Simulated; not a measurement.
AsP, one cell by several methods

```
CELL_PARAMETERS angstrom
0.00000 2.92224 2.92224
2.92224 0.00000 2.92224
2.92224 2.92224 0.00000
ATOMIC_POSITIONS crystal
As 0.00000 0.00000 0.00000
P 0.25000 0.25000 0.25000
```

Atoms are numbered in the order listed.

The cell was built from the zincblende type and relaxed in the same program, and has space group F-43m; it needn't be a known or the stable phase.

All numbers are computed: DFT, PBE, PAW with the program's default frozen-core files, scalar-relativistic; DFT, PBE, all-electron PAW with datasets made for the crystal, scalar-relativistic; DFT, PBE, all-electron LAPW, scalar-relativistic.

For PAW: a Γ-centred 12×12×12 k mesh, Fermi–Dirac smearing of 0.05 eV, cutoff 420 eV, no spin polarisation. The crystal-made all-electron datasets (AE datasets) take a cutoff of 180 eV at this cell. LAPW targets a basis error of 0.25 meV/atom. The runs share mesh, smearing and spin set-up. Plane-wave (PAW) pressures include the program's estimate of the Pulay term.

Stress and pressure are positive in compression.

Levels count from the Fermi level.

| quantity | PAW | AE datasets | LAPW |
| --- | --- | --- | --- |
| pressure (GPa) | 0.01 | 0.02 | 0.02 |
| highest filled level at X (eV) | -0.692 | -0.692 | -0.692 |
| lowest empty level at X (eV) | 5.225 | 5.225 | 5.225 |
| highest filled level at K (eV) | -0.627 | -0.627 | -0.627 |
| lowest empty level at K (eV) | 1.535 | 1.535 | 1.535 |

PAW's pressure differs from the LAPW value by about 0.01 GPa or less. Datasets made for the crystal and LAPW share parts of one code, so their agreement isn't an independent check.

Cost: 3 timed runs behind this (inputs of 2 atoms) took 13 to 43 s of wall time each, on one thread (processor not recorded). The program was a development build.
